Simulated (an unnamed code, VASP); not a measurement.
**One calculation of Al, two programs**

INCAR

```
PREC = Accurate ; ENCUT = 600
EDIFF = 1E-6 ; ISMEAR = 0
SIGMA = 0.1 ; LREAL = False
LASPH = True ; NELM = 60
ALGO = Normal ; ISIF = 3
LWAVE = False ; LCHARG = False
GGA = PE ; IBRION = 2
NSW = 90 ; EDIFFG = -0.04
```

KPOINTS

```
Automatic mesh
0
Gamma
  6 6 6
```

Contents of POSCAR:

```
Al
1.0
    3.6211999100      0.0000000000      0.0000000000
   -1.8105999500      3.1360511100      0.0000000000
    0.0000000000      0.0000000000      2.7458100800
Al
2
Direct
    0.3333333300      0.6666666700      0.0000000000
    0.6666666700      0.3333333300      0.0000000000
```

Input for the unnamed code:

```yaml
crystal:
  lattice:
    - [3.62119991, 0.0, 0.0]
    - [-1.81059995, 3.13605111, 0.0]
    - [0.0, 0.0, 2.74581008]
  atoms:
    - { symbol: Al, position: [0.33333333, 0.66666667, 0.0] }
    - { symbol: Al, position: [0.66666667, 0.33333333, 0.0] }
basis:
  ecutwfc: 420
kpoints:
  mp_grid: { grid: [6, 6, 6] }
hamiltonian:
  xc: pbe
scf:
  occupations: { method: gaussian, width: 0.1 }
  lower_state_search: "off"
output:
  forces: true
  stress: true
  eigenvalues: true
relax:
  adjacent_minimum: "off"
  f_tol: 0.04
  max_steps: 70
  cell: { stress_tol: 0.4 }
```

Alike in both runs: task relaxation of cell and atoms; functional PBE; k mesh 6 × 6 × 6; occupations gaussian, width 0.1 eV; no spin polarisation.

|  | VASP | unnamed code |
| --- | --- | --- |
| version | VASP 6.6.1 | unnamed code |
| potentials or method | VASP PAW PBE potentials, release 64 (Al) | scalar-relativistic, plane waves, PAW |
| plane-wave cutoff (eV) | 600 | 420 |
| valence electrons in the cell | 6 | 6 |

```tsv
	VASP	unnamed code	unnamed code less VASP
gap on the k mesh at the Fermi level, each at its own relaxed structure (eV)	none	none	-
relaxed volume (Å³/atom)	24.61	24.61	+0.010
relaxed cell length with the largest relative difference (Å)	2.718	2.715	-0.0031
energy change over the relaxation (meV/atom)	-1753	-1751	+1.7
```

A gap of «none» marks a metal or a gap that the smearing closes.

Caveats: the k mesh is coarse (spacing up to 0.38 Å⁻¹), so the values aren't converged; the volume moved by over 15 % (VASP).

Cost of the runs:

- unnamed code: 4 s of wall time on 1 thread of an Intel Xeon 6975P-C (Granite Rapids), started by `dft run input.yaml --threads 1 --pin off --max-ram 2560MiB --backend cpu --events-out ev --progress --plain --runs-dir out`.

Each run was timed once on a host shared with other jobs, which can slow it. The unnamed code's time covers its whole relaxation, of 13 steps. The unnamed code was a development build. These times show the scale of the cost.
